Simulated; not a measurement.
Two states of V2MoH4

```
V H Mo
1.0
    -4.47797    2.31737    2.40096
     2.26572    0.09334    2.36109
     2.31083    2.41281    0.04824
V H Mo
2 4 1
Direct
  0.00568 0.97054 0.01955
  0.48544 0.47624 0.54524
  0.13439 0.33454 0.42670
  0.62864 0.86137 0.88991
  0.38580 0.15784 0.12382
  0.88052 0.63255 0.61213
  0.73371 0.32711 0.21548
```

Single point with PBEsol, with U_eff = 3.58 eV on Mo d, U_eff = 1.23 eV on V d (all-electron-ortho-atomic projectors). Cutoff 420 eV, PAW datasets, 4×6×6 (shifted by 0.5, 0.5, 0.5 steps) k mesh, cold filling (width 0.0108 eV). The cell carries a charge of -1 e on a uniform background.

State A: no moments (no spin polarisation). State B: V1 up, V2 up (collinear spin).

Problem. Which state is lower, and how do they differ?

Solution. State B is lower by 5.2 meV an atom at zero smearing. So small a gap isn't resolved on this mesh where a state is a metal.

```json
{"state": "A", "free energy (meV/atom)": "5.2", "largest moment in a small sphere (μB)": "0.00", "net moment (μB/cell)": "0.00", "gap on mesh (eV)": "metal", "pressure (GPa)": "n/a", "largest force (eV/Å)": "5.84"}
{"state": "B", "free energy (meV/atom)": "0.0", "largest moment in a small sphere (μB)": "0.67", "net moment (μB/cell)": "1.64", "gap on mesh (eV)": "metal", "pressure (GPa)": "n/a", "largest force (eV/Å)": "5.76"}
```

Origin: a cell with a point defect, so it need not be a known compound. Caveats: the k mesh is coarse if the cell is a metal; atoms or cell far from equilibrium; charged cell with a uniform background.

Of two timed runs behind this (inputs of 7 atoms), the shorter took 20 s of wall time and the longer 2.6 min, on one thread (processor not recorded). The program was a development build.
